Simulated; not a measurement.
Two free-standing sheets computed with an electronic-structure code: TiO2 (1T monolayer, relaxed with r2SCAN, a = 2.973 Å); ZrO2 (2H monolayer, relaxed with r2SCAN, a = 3.131 Å). Levels count from the vacuum; they are Kohn-Sham or hybrid levels of free sheets, without interface dipoles, strain from stacking or quasiparticle shifts. No spin polarisation and no zero-point or thermal terms; whether a cell exists isn't addressed.

```
 level  TiO2 valence top (eV)  TiO2 conduction bottom (eV)  ZrO2 valence top (eV)  ZrO2 conduction bottom (eV)
   PBE                  -8.28                        -5.50                  -8.06                        -6.34
r2SCAN                  -8.68                        -5.54                  -8.48                        -6.35
 HSE06                  -9.43                        -5.08                  -9.30                        -6.14
  PBE0                  -9.83                        -4.72                  -9.70                        -5.79
```

Work out the band offsets of the pair with HSE06.
Valence offset: -9.30 − (-9.43) = 0.13 eV, with ZrO2 on top. Conduction offset: |-5.08 − (-6.14)| = 1.06 eV, with ZrO2 lower.

Which type of alignment is that, and where do carriers collect?
Type I: both edges of ZrO2 lie inside the gap of TiO2, so electrons and holes collect in ZrO2. All levels in the table give this type.

What is the lattice mismatch?
(3.131 − 2.973)/2.973 = +5.3 %, so a stack forms a moiré pattern or strains both layers.

Do the edges of TiO2 straddle the water redox levels at pH 0, −4.44 and −5.67 eV?
The conduction bottom, -5.08 eV, lies 0.64 eV below H⁺/H₂, and the valence top, -9.43 eV, 3.76 eV below O₂/H₂O: no.

Where an edge lies off the special points, it is a point of the mesh or the k point where a search put PBE's edge or least direct gap, reused for the other functionals, whose own edges may lie a little apart; PBE's own value is read along its path and can be a few hundredths of an eV high.

The meshes of the hybrids are coarse, so their gaps aren't converged to the digits shown.

Timing: 12 timed runs behind this (inputs of 3 atoms) took 3.7 to 25 s of wall time each (median 13 s), on 2 threads of AMD EPYC 7R13 (Zen 3), plus one NVIDIA H100 GPU for 8 of the runs. Among them: PBE band structure (2 runs), 3.7 to 4.8 s each on 2 threads; PBE relaxation (2 runs), 7.7 to 18 s each on one NVIDIA H100 GPU, with 2 threads; r2SCAN relaxation (2 runs), 12 to 15 s each on one NVIDIA H100 GPU, with 2 threads; HSE06 single point (2 runs), 22 to 25 s each on one NVIDIA H100 GPU, with 2 threads. The times give a sense of scale, and aren't a controlled comparison. The hosts were shared with other jobs. The program was a development build.
